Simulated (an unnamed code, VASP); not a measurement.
**MgI2: VASP beside the unnamed code**

```
Mg I
1.0
     4.03902    0.00000    0.00000
    -2.01951    3.49790    0.00000
     0.00000    0.00000   32.00000
Mg I
1 2
Direct
  0.00000 0.00000 0.50000
  0.33333 0.66667 0.55762
  0.33333 0.66667 0.44238
```

The cell was built by a generator and needn't be a form met in nature.

Alike in both runs: functional PBE; dispersion D3(BJ); k mesh 6 × 6 × 1; occupations gaussian, width 0.02 eV; no spin polarisation.

The unnamed code relaxed the structure, and its values are those at the end. VASP's run is a single point on that final structure, the one shown.

|  | VASP | unnamed code |
| --- | --- | --- |
| version | VASP 6.6.1 | unnamed code |
| potentials or method | VASP PAW PBE potentials, release 64 (Mg, I) | scalar-relativistic, plane waves, PAW |
| plane-wave cutoff (eV) | 520 | 420 |
| valence electrons in the cell | 16 | 44 |

|  | VASP | unnamed code | unnamed code less VASP |
| --- | --- | --- | --- |
| gap on the k mesh at the Fermi level (eV) | 2.90 | 2.92 | +0.016 |
| least direct gap on the mesh (eV) | 3.10 | 3.12 | +0.016 |
| rms of the force components (eV/Å) | 0.003 | 0.001 | -0.0028 |

The two sets of potentials don't hold the same shells in valence.

Caveats: spin-orbit coupling is left out, which moves the levels of the heavy elements. A hybrid or GW would open this gap; PBE tends to underestimate it.
